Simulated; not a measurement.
# Relaxing Al₂Pt

Theory: DFT PBE, scalar-relativistic, plane waves, PAW. Cutoff 420 eV, Γ-centred k mesh, Gaussian smearing, no spin polarisation in the final step.

This is the end of a relaxation of cell and atoms.

```yaml
crystal:
  lattice:
    - [4.36321, 0.00000, 0.00000]
    - [-2.18160, 3.77865, 0.00000]
    - [0.00000, 0.00000, 2.86226]
  atoms:
    - { symbol: Al, position: [0.33333, 0.66667, 0.24351] }
    - { symbol: Al, position: [0.66667, 0.33333, 0.75649] }
    - { symbol: Pt, position: [0.00000, 0.00000, 0.00000] }
```

The zero of energy is the elements' standard structures at the same level; no fitted shifts are applied.

What space group does it have?

P-3m1 (No. 164). Conventional cell: a = 4.363 Å, c = 2.862 Å. Around Al lie 3 Pt at 2.61 Å, 8 Al at 2.86–2.92 Å and 3 Pt at 3.32 Å; around Pt lie 6 Al at 2.61 Å, 2 Pt at 2.86 Å and 6 Al at 3.32 Å.

What is its formation energy per atom?

-0.45 eV/atom.

Is it a metal?

Yes, bands cross the Fermi level on the 12×12×16 mesh.

The final run used a 12×12×16 mesh on its 3-atom cell and 0.10 eV smearing. For metals, differences of a few meV/atom aren't resolved. Spin–orbit coupling is left out. The cell came from a trial start, so Al₂Pt may not exist in this structure.

Cost: 3 runs of about 1.2 core-minutes in all, on Arm Neoverse V1 (shared hosts).